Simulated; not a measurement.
# What strain does to MgSe (wurtzite)

Wurtzite MgSe, relaxed with r2SCAN in a PAW code. Space group P6_3mc (No. 186), hexagonal; a = 4.223 Å, c = 6.812 Å in the conventional setting, 26.30 Å³ an atom. Around Mg lie 4 Se at 2.57–2.58 Å; around Se lie 4 Mg at 2.57–2.58 Å.

The axes x, y and z are those of this cell:
```
Mg Se
1.0
     4.22281    0.00000    0.00000
    -2.11140    3.65706    0.00000
     0.00000    0.00000    6.81216
Mg Se
2 2
Direct
  0.33333 0.66667 0.99809
  0.66667 0.33333 0.49809
  0.33333 0.66667 0.37691
  0.66667 0.33333 0.87691
```

Unstrained: With PBE the gap is 2.660 eV and direct, at Γ. The r2SCAN gap is direct at Γ: 3.352 eV. HSE06 gives a direct gap of 3.635 eV at Γ. Meshes: PBE 12×12×4, r2SCAN 12×12×4, HSE06 6×6×4. Strains are changes of length per length, and xy shears are angles. After each strain the atoms were relaxed again with r2SCAN within the symmetry that the strain leaves, so tilts or polar shifts that break it weren't tested; points keep the names that they have in the unstrained zone. Spin-unpolarised throughout. Whether this structure exists isn't addressed.

Changes of the least gap in eV (an overlap counts as a negative gap):
```
                                                      strain  volume change (%)  space group     PBE  r2SCAN   HSE06  energy rise, r2SCAN (meV/atom)
                            isotropic -0.5 % on every length               -1.5       P6_3mc  +0.066  +0.070  +0.071                             0.9
                                     uniaxial +1.0 % along z               +1.0       P6_3mc  -0.008  -0.011  -0.011                             0.6
                 xy shear, engineering strain (angle) -2.5 %                0.0         P2_1  -0.002  -0.003  -0.003                             0.9
epitaxial -4.0 % in the xy plane, free normal strain +3.43 %               -4.7       P6_3mc  -0.002  -0.002  +0.003                            23.6
```

Isotropic -0.5 % on every length. HSE06: the gap goes from 3.635 to 3.706 eV (+0.071 eV). Stress change with r2SCAN, compression positive: xx +0.77, yy +0.77, zz +0.76 GPa. For HSE06, dE_g/d ln V = -4.8 eV over this step.

Uniaxial +1.0 % along z, other directions held. HSE06: the gap goes from 3.635 to 3.624 eV (-0.011 eV). Stress change with r2SCAN, compression positive: xx -0.33, yy -0.33, zz -0.76 GPa.

Xy shear, engineering strain (angle) -2.5 %. HSE06: the gap goes from 3.635 to 3.632 eV (-0.003 eV). Stress change with r2SCAN, compression positive: xx -0.02, yy +0.02, zz -0.01, xy +0.42 GPa.

Epitaxial -4.0 % in the xy plane, free normal strain +3.43 %. HSE06: the gap goes from 3.635 to 3.638 eV (+0.003 eV). Stress change with r2SCAN, compression positive: xx +3.77, yy +3.77, zz +0.01 GPa.

Spin-orbit coupling is left out.

The meshes of the hybrids are coarse, so their gaps aren't converged to the digits shown.

Wall times with 4 atoms in the input: PBE single point (5 runs), 3.7 to 16 s each; r2SCAN single point (5 runs), 10 to 39 s each; HSE06 single point (5 runs), 65 s to 2.3 min each. They ran on 4 threads of Arm Neoverse V2. Launch command: `dft run input.yaml --threads 4 --pin off --max-ram 4608MiB --backend cpu --events-out ev --progress --plain --runs-dir out`. Each time covers all that its run computed. The hosts were shared with other jobs. The program was a development build.
